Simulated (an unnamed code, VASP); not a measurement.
# Two plane-wave programs on AlN

```xyz
2
Lattice="3.2583 0.0000 0.0000 -1.6292 2.8218 0.0000 0.0000 0.0000 28.0000" Properties=species:S:1:pos:R:3 pbc="T T T"
Al    0.0000    1.8812   14.1920
N     1.6292    0.9406   13.8080
```

The cell was built by a generator and needn't be a form met in nature.

Alike in both runs: task single point; functional PBE; dispersion D3(BJ); k mesh 6 × 6 × 1; occupations gaussian, width 0.1 eV; no spin polarisation.

|  | VASP | unnamed code |
| --- | --- | --- |
| version | VASP 6.6.1 | unnamed code |
| potentials or method | VASP PAW PBE potentials, release 64 (Al, N) | scalar-relativistic, plane waves, PAW |
| plane-wave cutoff (eV) | 520 | 420 |
| valence electrons in the cell | 8 | 8 |

VASP gave:

```
gap on the k mesh at the Fermi level (eV) : 1.97
least direct gap on the mesh (eV)         : 2.46
rms of the force components (eV/Å)        : 1.374
```

**Question.** Estimate the unnamed code's values.

**Answer.** gap on the k mesh at the Fermi level (eV): 1.97; least direct gap on the mesh (eV): 2.46; rms of the force components (eV/Å): 1.367.

Atom by atom the forces differ by 0.007 eV/Å (rms over components).
